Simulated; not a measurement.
## Calculated ⁴⁹Ti nuclear quadrupole resonance for Sr₃Ti₂O₇ under strain

Cell: a COD entry, relaxed with PBE at fixed cell and then changed (z stretched by 3 %, ions relaxed).

```
Sr Ti O
1.0
    -1.94950    1.94950   10.50600
     1.94950   -1.94950   10.50600
     1.94950    1.94950  -10.50600
Sr Ti O
3 2 7
Cartesian
  0.0000 0.0000 10.5060
  0.0000 0.0000 6.6277
  0.0000 0.0000 14.3843
  0.0000 0.0000 2.0443
  0.0000 0.0000 18.9677
  0.0000 0.0000 0.0000
  0.0000 0.0000 4.0446
  0.0000 0.0000 16.9674
  0.0000 1.9495 2.0195
  1.9495 0.0000 2.0195
  1.9495 0.0000 8.4865
  0.0000 1.9495 8.4865
```

Atoms are numbered from 1 in the order listed; like atoms form one site, named after its first atom.

Computed with an electronic-structure code: DFT, PBE, plane waves and PAW, scalar-relativistic, 420 eV cutoff, Γ-centred 11×11×11 k-points, Fermi–Dirac smearing 0.02 eV.

⁴⁹Ti: I = 7/2, Q = 247.0 mb (year-2017 value). Static lattice, zero field.

(1) The simulated lines lie at 0.891, 1.78, 2.67 MHz. What are |C_Q|, η and |V_zz| at Ti?

Answers

(1) For I = 7/2 and η = 0 the lines are |C_Q|/14 times 1, 2 and 3; η shifts the lowest up most. Here |C_Q| = 12.5 MHz, η = 0.00 and |V_zz| = 2.09 × 10²¹ V/m². The calculation gives V_zz positive; the lines don't show the sign. The site has 6 O at 1.95–2.04 Å.

An axis of threefold or higher order runs through Ti, so V_zz lies along it and η is zero.

The relaxation (5 steps) took 92 s of wall time (6 min of CPU time) and 1.3 GiB at its peak, on 4 threads of Arm Neoverse V1 (aarch64; 8 cores open to the job, memory cap 8.0 GiB, no GPU), a shared host with a load of 0.7 a core.
